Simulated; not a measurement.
**Polymorphs of Si2Cl**

All numbers below come from DFT PBE, scalar-relativistic, plane waves, PAW. Settings: cutoff 420 eV, Γ-centred meshes spaced at most about 0.3 Å⁻¹, and about 0.25 Å⁻¹ or finer for metals (2π included), Gaussian smearing. No spin polarisation.

The zero of energy is the elements' standard structures at the same level (Cl₂ as a molecule); no fitted shifts are applied.

These are static total energies at zero pressure. Only the structures computed here compete, so a lower one can exist. Weakly bound directions are ill-defined at this level, which has no dispersion term (P3m1, P6/mmm), and this can change margins and order among such cells. In R-3m, P3m1, I4/mmm at 21.1 Å³/atom, P6/mmm, P4/mmm and others an odd number of electrons in the primitive cell allows no gap without spin; a larger cell or a magnetic state could open one.

Invented guesses were relaxed alike, and ends that match in structure were merged. ΔE counts from the first row. Coordination counts Cl atoms around Si (those within 1.25 times the shortest such distance or 1.15 times the sum of covalent radii, 1.27 where that leaves under three; a plus sign parts nearer from farther groups; the shortest distance is added where it exceeds 1.18 times the sum of covalent radii; a slash parts the counts of unlike sites). The ends were matched against large subsets of the Crystallography Open Database and the Materials Project, so a missing match doesn't prove that a structure is unreported.

| # | reached from | type and space group | atoms | Å³/atom | coordination | ΔE (meV/atom) | gap on mesh (eV) | in databases |
| --- | --- | --- | --- | --- | --- | --- | --- | --- |
| 1 | close-packed anion layers stacked A, repeated with a shift to B | R-3m (No. 166) | 3 | 23.9 | Si 1 | 0 | 0.00 | no match |
| 2 | ordered vacancies on the anion sites of wurtzite | P3m1 (No. 156) | 3 | 25.2 | Si 1/3+3 from 4.0 Å | 141 | 0.00 | no match |
| 3 | YbAu2 type (I4/mmm) | I4/mmm (No. 139) | 3 | 21.1 | Si 1 | 168 | 0.00 | no match |
| 4 | SmCd2 type (P6/mmm) | P6/mmm (No. 191) | 3 | 21.6 | Si 6 from 3.3 Å | 325 | 0.00 | no match |
| 5 | NdMg2 type (Fd-3m) | Fd-3m (No. 227) | 6 | 18.1 | Si 6 from 3.1 Å | 622 | 0.00 | no match |
| 6 | random cell | P4/mmm (No. 123) | 3 | 21.6 | Si 4 from 2.5 Å/8 from 3.6 Å | 746 | 0.00 | no match |
| 7 | random cell | I4/mmm (No. 139) | 3 | 22.5 | Si 4 from 2.9 Å | 966 | 0.00 | no match |
| 8 | Al2Au type (Fm-3m) | anti-fluorite, Fm-3m (No. 225) | 3 | 21.0 | Si 4 from 2.7 Å | 1267 | 0.00 | no match |
| 9 | anti-beta-cristobalite type (Fd-3m) | anti-beta-cristobalite, Fd-3m (No. 227) | 6 | 63.6 | Si 2 | 1877 | 0.00 | no match |

The lowest: Space group R-3m (No. 166), trigonal, a = 3.881 Å, c = 16.501 Å. Around Si lie 3 Si at 2.34 Å and 1 Cl at 2.41 Å; Cl is surrounded by 2 Si at 2.41 Å. Its energy over the elements is −0.10 eV/atom. It lies below the elements, which doesn't yet make it stable against other compounds or structures. An observed structure of this formula, if there is one, may be missing.

Space group R-3m:H (No. 166). a = 3.881 Å, b = 3.881 Å, c = 16.501 Å, α = 90.00°, β = 90.00°, γ = 120.00°
```json
{"atom": "Si", "site": "6c", "symmetry": "3m", "x": "0.3333", "y": "0.6667", "z": "0.8124"}
{"atom": "Cl", "site": "3a", "symmetry": "-3m", "x": "0.0000", "y": "0.0000", "z": "0.0000"}
```

The second: Space group P3m1 (No. 156), trigonal, a = 3.447 Å, c = 7.357 Å. Si on its first site is surrounded by 1 Cl at 2.06 Å and 3 Si at 2.43 Å; around Si on its second site lie 3 Si at 2.43 Å; Cl is surrounded by 1 Si at 2.06 Å. Counting Cl atoms around Si, the first has Si 1 and the second has Si 1/3+3 from 4.0 Å. The first and the second both hold Si–Si nets. Cells relaxed within their symmetry can be saddle points.

```cif
data_structure
_symmetry_space_group_name_H-M 'P3m1'
_symmetry_Int_Tables_number 156
_cell_length_a 3.4470
_cell_length_b 3.4470
_cell_length_c 7.3574
_cell_angle_alpha 90.000
_cell_angle_beta 90.000
_cell_angle_gamma 120.000
_cell_volume 75.71
loop_
_atom_site_label
_atom_site_type_symbol
_atom_site_symmetry_multiplicity
_atom_site_Wyckoff_symbol
_atom_site_fract_x
_atom_site_fract_y
_atom_site_fract_z
_atom_site_occupancy
Si1 Si 1 b 0.33333 0.66667 0.92824 1
Si2 Si 1 c 0.66667 0.33333 0.73867 1
Cl1 Cl 1 b 0.33333 0.66667 0.20809 1
```

Some types were kept out of the candidates beforehand, so the set may lack a known form.
